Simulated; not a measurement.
Level of theory: DFT PBE, scalar-relativistic, plane waves, PAW. Cutoff 420 eV, Γ-centred meshes of about 0.25 Å⁻¹ or finer for metals and 0.3 Å⁻¹ for insulators (2π included), Gaussian smearing. No spin polarisation.

All energies are static (0 K, no zero-point motion).

Compare these two cells of Ga₃As₄Se, each relaxed at this level.

A.

```
Ga As Se
1.0
     3.94770    2.27921    3.81065
    -3.94770    2.27921    3.81065
     0.00000   -4.55841    3.81065
Ga As Se
3 4 1
Direct
  0.97902 0.51592 0.51592
  0.51592 0.51592 0.97902
  0.51592 0.97902 0.51592
  0.21956 0.73524 0.73524
  0.73524 0.73524 0.21956
  0.99837 0.99837 0.99837
  0.73524 0.21956 0.73524
  0.30073 0.30073 0.30073
```

B.

```
Ga As Se
1.0
     5.43179    0.00000    0.00000
     0.00000    5.43179    0.00000
     0.00000    0.00000    5.43179
Ga As Se
3 4 1
Cartesian
  2.7159 0.0000 0.0000
  0.0000 2.7159 0.0000
  0.0000 0.0000 2.7159
  0.0000 2.7159 2.7159
  2.7159 0.0000 2.7159
  2.7159 2.7159 0.0000
  2.7159 2.7159 2.7159
  0.0000 0.0000 0.0000
```

Problem. Which is lower in energy, and by how much?

Solution. A is lower, by 81 meV/atom. A has space group R3m (No. 160), 25.7 Å³/atom and no gap on its mesh; B has space group Pm-3m (No. 221), 20.0 Å³/atom and no gap. Counting As or Se atoms around Ga (for each partner element, those within 1.25 times its shortest distance or 1.15 times the sum of covalent radii, where it is the nearest in units of that sum or under 1.3), A has Ga 4 and B has Ga 6. A holds As–As units of three or more atoms (shortest 2.50 Å); in B the shortest As–As distance is 2.72 Å, near bonding range too. The lower one is the more open, so pressure narrows the difference. Both come from trial cells of a structure search, whose lowest cell (P3m1, 25.6 Å³/atom) lies 57 meV/atom below the lower of the two.

In R3m, Pm-3m an odd number of electrons in the primitive cell allows no gap without spin; a larger cell or a magnetic state could open one. Cells relaxed within their symmetry can be saddle points. Some types were kept out of the candidates beforehand, so the set may lack a known form.

Cost: 3 of the runs behind this (PBE cell relaxation; inputs of 8 atoms) needed 1.8 to 12 min of wall time each, on one thread of Intel Xeon at 2.5 GHz (Skylake/Cascade Lake). Launch command: `dft run input.yaml --threads 1 --pin off --max-ram 2560MiB --backend cpu --events-out ev --progress --plain --runs-dir out`. The hosts were shared, so the times are rough. The program was a development build.
